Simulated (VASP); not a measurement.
Crystal: Te2Os.

```
CELL_PARAMETERS angstrom
0.00000 3.35547 3.35547
3.35547 0.00000 3.35547
3.35547 3.35547 0.00000
ATOMIC_POSITIONS crystal
Os 0.00000 0.00000 0.00000
Te 0.25000 0.25000 0.25000
Te 0.75000 0.75000 0.75000
```

The cell comes from a database or a generator and needn't be the stable form of this composition.

Base run:

```yaml
Program: VASP 6.6.1
Functional: RPBE
Potentials_or_basis: VASP PAW PBE potentials, release 64 (Os, Te)
Cutoff: 520 eV
k_mesh: 7 × 7 × 7
Occupations: fermi-dirac, width 0.05 eV
Spin: no spin polarisation
```

Its results: pressure -6.1 GPa.

After a change of settings the same cell gave: pressure -11.8 GPa. Which change was it?
A. functional from RPBE to PBEsol
B. functional from RPBE to revPBE
C. functional from RPBE to BLYP
D. functional from RPBE to PW91

A.

PBEsol binds more tightly than RPBE, so the same cell stands under less pressure.

Caveats: the PAW data sets were made with another functional, which shifts forces and pressure a little.

Not every run made on this cell is shown here.

Cost: 12 timed runs behind this (inputs of 3 atoms) took 2.3 to 8.5 min of wall time each (median 2.9 min), on one MPI rank of AMD EPYC 7R13 (Zen 3). Of these: BLYP band structure, 2.3 min; PBE band structure, 3.1 min. Launch command: `mpirun -np 1 vasp_std > vasp.out`. This isn't a like-for-like benchmark. The hosts were shared with other jobs.
